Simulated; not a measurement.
**AlGa₅P₆ (P3m1) at 2 levels of theory**

One geometry, relaxed with PBE; plane waves with PAW potentials, scalar-relativistic. No spin polarisation. Gaps are the least over mesh and band path; pressure is positive in compression.

```
CELL_PARAMETERS angstrom
3.88293 0.00000 0.00000
-1.94147 3.36272 0.00000
0.00000 0.00000 19.18228
ATOMIC_POSITIONS crystal
Al 0.33333 0.66667 0.66633
Ga 0.66667 0.33333 0.16665
Ga 0.66667 0.33333 0.50013
Ga 0.66667 0.33333 0.83336
Ga 0.33333 0.66667 0.99996
Ga 0.33333 0.66667 0.33334
P 0.66667 0.33333 0.29141
P 0.66667 0.33333 0.62493
P 0.66667 0.33333 0.95805
P 0.33333 0.66667 0.12471
P 0.33333 0.66667 0.45810
P 0.33333 0.66667 0.79103
```

```json
{"level": "PBE", "cutoff (eV)": "420", "k mesh": "12×12×2", "gap (eV)": "1.37", "pressure (GPa)": "0.0"}
```

Task: What comes out on the same cell with LDA?

Result:
```
level  cutoff (eV)   k mesh  gap (eV)  pressure (GPa)
  LDA          420  12×12×2      1.19            -4.7
```

The cell was found from a structure generator's guess, not taken from experiment.

Wall time of the runs with 12 atoms in the input, where recorded: PBE cell relaxation, 95 s; PBE single point, 2.3 min; LDA single point, 2.4 min. They ran on 4 threads of Intel Xeon at 2.5 GHz (Skylake/Cascade Lake). The times give a sense of scale, and aren't a controlled comparison. The hosts were shared, and the program was a development build.
